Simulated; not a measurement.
Levels of a Ir(1 1 1) slab: a plane-wave DFT calculation with the program.

Miller indices refer to the conventional cell of Fm-3m (No. 225), a = 3.871 Å, b = 3.871 Å, c = 3.871 Å, α = 90.00°, β = 90.00°, γ = 90.00°.

The slab has 5 planes, was cut to end in Ir at the top (+c) and Ir at the bottom, and its atoms stand where a relaxation without spin-orbit coupling left them. Listed are levels within 1.2 eV of the Fermi level, the 22 nearest at most. Weights are Löwdin projections on the datasets' atomic orbitals, as shares of the full norm: they are low for levels that spill into the vacuum or into shells that a dataset lacks. Two planes next to each face count as outer, 4 of 5 in all, so a level spread evenly over the slab has a weight near 0.80.

```yaml
crystal:
  lattice:
    - [2.73697, 0.00000, 0.00000]
    - [-1.36848, 2.37028, 0.00000]
    - [0.00000, 0.00000, 23.93890]
  atoms:
    - { symbol: Ir, position: [0.66667, 0.33333, 0.31556] }
    - { symbol: Ir, position: [0.33333, 0.66667, 0.40689] }
    - { symbol: Ir, position: [0.00000, 0.00000, 0.50000] }
    - { symbol: Ir, position: [0.66667, 0.33333, 0.59311] }
    - { symbol: Ir, position: [0.33333, 0.66667, 0.68444] }
```

Computed with an electronic-structure code, DFT PBE, scalar-relativistic, plane waves, PAW.

Plane waves to 420 eV, a k mesh through Γ of 15×15×1 on the computed 5-atom cell and Gaussian smearing (0.10 eV); no spin polarisation. The cell repeats along c with a dipole correction in the vacuum.

Command
```bash
dft run input.yaml --threads 2 --pin off --max-ram 5632MiB --backend cpu --events-out ev --progress --plain --runs-dir out
```

36 s on 2 threads of Arm Neoverse V1 (shared host), peak memory 0.56 GiB

Levels at M (0.500, 0.000), in eV from the Fermi level, with weights (averaged over levels within 1.5 meV, which needn't be degenerate by symmetry):
```
 level  outer two planes of both faces
-0.458                            0.68
-0.058                            1.00
 0.655                            0.18
 0.706                            0.80
 0.780                            0.70
 0.902                            0.54
 0.952                            1.00
```

Levels at Γ (0.000, 0.000), in eV from the Fermi level, with weights (averaged over levels within 1.5 meV, which needn't be degenerate by symmetry):
| level | levels within 1.5 meV | outer two planes of both faces |
| --- | --- | --- |
| -1.163 | 2 | 0.54 |
| -1.082 | 2 | 1.00 |
| -0.523 | 2 | 0.70 |
| -0.407 | 1 | 0.60 |
| 0.208 | 1 | 0.12 |
| 0.329 | 2 | 1.00 |
| 0.821 | 2 | 0.78 |

Levels at K (0.333, 0.333), in eV from the Fermi level, with weights (averaged over levels within 1.5 meV, which needn't be degenerate by symmetry):
| level | levels within 1.5 meV | outer two planes of both faces |
| --- | --- | --- |
| -1.077 | 1 | 1.00 |
| 0.031 | 2 | 0.97 |
| 0.431 | 1 | 0.38 |
| 0.514 | 2 | 0.86 |

Bands cross the Fermi level. With 5 planes the outer ones are most of the slab, so weights don't single out surface states. The work function of the top face is 5.52 eV. In a slab this thin the states of the two faces can couple and split. Spin-orbit coupling is left out, which matters for the bands of heavy elements.
